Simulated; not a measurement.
**Structures of KMo3: which is lowest?**

Plane-wave DFT with scalar-relativistic PAW potentials, cutoff 420 eV, Γ-centred meshes chosen by cell and gap, Gaussian smearing with energies taken to zero width. Every cell was relaxed (cell and atoms) in a run of its own, within the symmetry of its start. Functional: PBE.

Relaxed structures (starts from databases or built by putting these elements on another compound's sites):
A. P4/mmm, 4 atoms in the computed cell, a = 5.273 Å, c = 2.648 Å; sites (symmetry × multiplicity) K 4/mmm × 1, Mo 4/mmm × 1 + mmm. × 2; start: built
B. P6_3/mmc, 8 atoms in the computed cell, a = 4.871 Å, c = 7.684 Å; sites (symmetry × multiplicity) K -6m2 × 2, Mo -6m2 × 2 + 3m. × 4; start: built
C. Pm-3n, 8 atoms in the computed cell, a = 5.238 Å; sites (symmetry × multiplicity) K m-3. × 2, Mo -4m.2 × 6; start: built

Task: Rank them by energy. Could pressure change the order?

Result:
| structure | group | E − E(lowest) (meV/atom) | V (Å³/atom) | gap on mesh (eV) |
| --- | --- | --- | --- | --- |
| A | P4/mmm | 0.0 | 18.40 | 0.00 |
| C | Pm-3n | 155 | 17.96 | 0.00 |
| B | P6_3/mmc | 485 | 19.74 | 0.00 |

A is lowest, 155 meV/atom under C. The two lowest differ in volume by under 3 %, too little for a first-order estimate of what pressure does to that pair (other pairs aren't weighed here); with rigid cells even 3 % in favour of the higher one would need about 45 GPa. Other structures may lie lower than all of these, and vibrations aren't counted.

Time and hardware: 3 timed runs behind this (PBE cell relaxation; inputs of 4 to 8 atoms) needed 76 s to 3.3 min of wall time each, on one thread of Intel Xeon at 2.7 GHz. Launch command: `dft run input.yaml --threads 1 --pin off --max-ram 2560MiB --backend cpu --events-out ev --progress --plain --runs-dir out`. The hosts were shared, and the program was a development build.
